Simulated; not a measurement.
A relaxation computed with an electronic-structure code, from input to last step.

```yaml
crystal:
  lattice:
    - [4.1105971993, 0.0, 0.0]
    - [0.0, 4.1105971993, 0.0]
    - [0.0, 0.0, 6.8188327507]
  atoms:
    - { symbol: Cs, position: [0.0, 0.5, 0.353] }
    - { symbol: Cs, position: [0.5, 0.0, 0.647] }
    - { symbol: H, position: [0.0, 0.0, 0.0] }
    - { symbol: H, position: [0.5, 0.5, 0.0] }
    - { symbol: O, position: [0.0, 0.5, 0.7783] }
    - { symbol: O, position: [0.5, 0.0, 0.2217] }
basis:
  ecutwfc: 420
kpoints:
  mp_grid: { grid: [4, 4, 4] }
hamiltonian:
  xc: pbe
scf:
  occupations: { method: gaussian, width: 0.1 }
  lower_state_search: "off"
output:
  forces: true
  stress: true
  eigenvalues: true
relax:
  adjacent_minimum: "off"
  f_tol: 0.04
  max_steps: 70
  cell: { stress_tol: 0.4 }
```

```bash
dft run input.yaml --threads 1 --pin off --max-ram 2560MiB --backend cpu --events-out ev --progress --plain --runs-dir out
```

These are results of DFT PBE, scalar-relativistic, plane waves, PAW, not measurements.

Of 16 frames 10 are shown, positions in Å and forces in eV/Å; the SCF threshold varies from step to step. Steps run on the plane waves of an earlier cell, with a Pulay correction in the pressure. The basis is chosen afresh for the last frame, the zero of the energies, and at times for earlier ones too; energy and pressure step there, also at an unchanged geometry. Here that happened at steps 10 (-6 meV/atom, 0.4 GPa), 13 (-2 meV/atom, 0.2 GPa); the frames before carry an error of that size.

```xyz
6
Lattice="4.1106 0.0000 0.0000 0.0000 4.1106 0.0000 0.0000 0.0000 6.8188" Properties=species:S:1:pos:R:3:forces:R:3 pbc="T T T" step=1 free_energy_over_end_meV_per_atom=515.78 pressure_GPa=-2.24
Cs    0.0000    2.0553    2.4070    0.0000    0.0000   -1.5181
Cs    2.0553    0.0000    4.4118    0.0000    0.0000    1.5181
H     0.0000    0.0000    0.0000    0.0000    0.0000    0.0000
H     2.0553    2.0553    0.0000    0.0000    0.0000    0.0000
O     0.0000    2.0553    5.3071    0.0000    0.0000    1.2358
O     2.0553    0.0000    1.5117    0.0000    0.0000   -1.2358
6
Lattice="4.0161 0.0000 0.0000 0.0000 4.0161 0.0000 0.0000 0.0000 6.6247" Properties=species:S:1:pos:R:3:forces:R:3 pbc="T T T" step=3 free_energy_over_end_meV_per_atom=259.59 pressure_GPa=-3.47
Cs    0.0000    2.0080    2.0729    0.0000    0.0000   -0.5197
Cs    2.0080    0.0000    4.5518    0.0000    0.0000    0.5197
H     0.0000    0.0000    0.0000    0.0000    0.0000    0.0000
H     2.0080    2.0080    0.0000    0.0000    0.0000    0.0000
O     0.0000    2.0080    5.4981    0.0000    0.0000    1.0748
O     2.0080    0.0000    1.1266    0.0000    0.0000   -1.0748
6
Lattice="3.9169 0.0000 0.0000 0.0000 3.9169 0.0000 0.0000 0.0000 6.5788" Properties=species:S:1:pos:R:3:forces:R:3 pbc="T T T" step=4 free_energy_over_end_meV_per_atom=165.96 pressure_GPa=-2.41
Cs    0.0000    1.9585    1.9888    0.0000    0.0000   -0.2278
Cs    1.9585    0.0000    4.5900    0.0000    0.0000    0.2278
H     0.0000    0.0000    0.0000    0.0000    0.0000    0.0000
H     1.9585    1.9585    0.0000    0.0000    0.0000    0.0000
O     0.0000    1.9585    5.6482    0.0000    0.0000    0.7650
O     1.9585    0.0000    0.9306    0.0000    0.0000   -0.7650
6
Lattice="3.6452 0.0000 0.0000 0.0000 3.6452 0.0000 0.0000 0.0000 7.0462" Properties=species:S:1:pos:R:3:forces:R:3 pbc="T T T" step=6 free_energy_over_end_meV_per_atom=49.92 pressure_GPa=0.24
Cs    0.0000    1.8226    2.0319    0.0000    0.0000    0.1844
Cs    1.8226    0.0000    5.0143    0.0000    0.0000   -0.1844
H     0.0000    0.0000    0.0000    0.0000    0.0000    0.0000
H     1.8226    1.8226    0.0000    0.0000    0.0000    0.0000
O     0.0000    1.8226    6.3023    0.0000    0.0000    0.2795
O     1.8226    0.0000    0.7439    0.0000    0.0000   -0.2795
6
Lattice="3.4940 0.0000 0.0000 0.0000 3.4940 0.0000 0.0000 0.0000 7.7132" Properties=species:S:1:pos:R:3:forces:R:3 pbc="T T T" step=8 free_energy_over_end_meV_per_atom=13.02 pressure_GPa=-0.09
Cs    0.0000    1.7470    2.1540    0.0000    0.0000   -0.0938
Cs    1.7470    0.0000    5.5593    0.0000    0.0000    0.0938
H     0.0000    0.0000    0.0000    0.0000    0.0000    0.0000
H     1.7470    1.7470    0.0000    0.0000    0.0000    0.0000
O     0.0000    1.7470    7.0226    0.0000    0.0000   -0.0164
O     1.7470    0.0000    0.6906    0.0000    0.0000    0.0164
6
Lattice="3.4846 0.0000 0.0000 0.0000 3.4846 0.0000 0.0000 0.0000 7.8312" Properties=species:S:1:pos:R:3:forces:R:3 pbc="T T T" step=9 free_energy_over_end_meV_per_atom=12.54 pressure_GPa=-0.02
Cs    0.0000    1.7423    2.1516    0.0000    0.0000   -0.0042
Cs    1.7423    0.0000    5.6796    0.0000    0.0000    0.0042
H     0.0000    0.0000    0.0000    0.0000    0.0000    0.0000
H     1.7423    1.7423    0.0000    0.0000    0.0000    0.0000
O     0.0000    1.7423    7.1393    0.0000    0.0000    0.0044
O     1.7423    0.0000    0.6919    0.0000    0.0000   -0.0044
6
Lattice="3.4705 0.0000 0.0000 0.0000 3.4705 0.0000 0.0000 0.0000 8.0550" Properties=species:S:1:pos:R:3:forces:R:3 pbc="T T T" step=11 free_energy_over_end_meV_per_atom=3.86 pressure_GPa=0.15
Cs    0.0000    1.7352    2.1676    0.0000    0.0000   -0.0386
Cs    1.7352    0.0000    5.8874    0.0000    0.0000    0.0386
H     0.0000    0.0000    0.0000    0.0000    0.0000    0.0000
H     1.7352    1.7352    0.0000    0.0000    0.0000    0.0000
O     0.0000    1.7352    7.3664    0.0000    0.0000   -0.0208
O     1.7352    0.0000    0.6885    0.0000    0.0000    0.0208
6
Lattice="3.4702 0.0000 0.0000 0.0000 3.4702 0.0000 0.0000 0.0000 8.2727" Properties=species:S:1:pos:R:3:forces:R:3 pbc="T T T" step=13 free_energy_over_end_meV_per_atom=1.16 pressure_GPa=0.15
Cs    0.0000    1.7351    2.1678    0.0000    0.0000   -0.0012
Cs    1.7351    0.0000    6.1048    0.0000    0.0000    0.0012
H     0.0000    0.0000    0.0000    0.0000    0.0000    0.0000
H     1.7351    1.7351    0.0000    0.0000    0.0000    0.0000
O     0.0000    1.7351    7.5822    0.0000    0.0000   -0.0009
O     1.7351    0.0000    0.6904    0.0000    0.0000    0.0009
6
Lattice="3.4639 0.0000 0.0000 0.0000 3.4639 0.0000 0.0000 0.0000 8.4363" Properties=species:S:1:pos:R:3:forces:R:3 pbc="T T T" step=14 free_energy_over_end_meV_per_atom=0.99 pressure_GPa=0.17
Cs    0.0000    1.7319    2.1718    0.0000    0.0000    0.0019
Cs    1.7319    0.0000    6.2645    0.0000    0.0000   -0.0019
H     0.0000    0.0000    0.0000    0.0000    0.0000    0.0000
H     1.7319    1.7319    0.0000    0.0000    0.0000    0.0000
O     0.0000    1.7319    7.7479    0.0000    0.0000   -0.0137
O     1.7319    0.0000    0.6884    0.0000    0.0000    0.0137
6
Lattice="3.4732 0.0000 0.0000 0.0000 3.4732 0.0000 0.0000 0.0000 8.5846" Properties=species:S:1:pos:R:3:forces:R:3 pbc="T T T" step=16 free_energy_over_end_meV_per_atom=0.00 pressure_GPa=-0.04
Cs    0.0000    1.7366    2.1698    0.0000    0.0000    0.0117
Cs    1.7366    0.0000    6.4148    0.0000    0.0000   -0.0117
H     0.0000    0.0000    0.0000    0.0000    0.0000    0.0000
H     1.7366    1.7366    0.0000    0.0000    0.0000    0.0000
O     0.0000    1.7366    7.8907    0.0000    0.0000    0.0233
O     1.7366    0.0000    0.6939    0.0000    0.0000   -0.0233
```

The start puts this composition into another compound's structure type, which needn't suit it. At the end the space group is P4/nmm (tolerance 0.05 Å).

It took 110 s on 1 thread of AMD EPYC 7571 (shared host), peak memory 0.44 GiB.

The k mesh is coarse.